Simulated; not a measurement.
# Two states of Ti₂I₂N₂F

```
CELL_PARAMETERS angstrom
4.04778 0.00293 -0.00030
0.00261 3.60787 0.00139
-0.00069 0.00355 9.20054
ATOMIC_POSITIONS crystal
N 0.98695 0.05124 0.98202
N 0.48429 0.50587 0.02820
Ti 0.96029 0.50597 0.05945
Ti 0.48479 0.96824 0.91445
I 0.01657 0.97717 0.30434
I 0.47858 0.45081 0.70085
F 0.51074 0.42552 0.37309
```

The numbers come from plane-wave PAW DFT: PBE, with U_eff = 4.71 eV on Ti d (all-electron-ortho-atomic projectors), 420 eV, 5×5×2 (shifted by 0.5, 0, 0 steps) k points, cold occupations (width 0.0523 eV). Nothing was relaxed.

State A: I5 up (collinear spin). State B: no moments (collinear spin).

Q: Which state is lower, and how do they differ?

A: State A is lower by 5.4 meV an atom at zero smearing. So small a gap isn't resolved on this mesh where a state is a metal.

```csv
state,free energy (meV/atom),largest moment in a small sphere (μB),net moment (μB/cell),gap on mesh (eV),pressure (GPa),largest force (eV/Å)
A,0.0,0.33,0.88,metal,5.7,4.87
B,5.5,0.03,0.09,metal,5.7,4.90
```

Origin: a cell with a point defect, so it need not be a known compound. Caveats: the k mesh is coarse if the cell is a metal; atoms or cell far from equilibrium; an odd electron count with no moments left, so an order that this cell can't hold may lie lower.

Run times: two timed runs behind this (inputs of 7 atoms) needed 2.6 min of wall time each, on one thread (processor not recorded). The program was a development build.
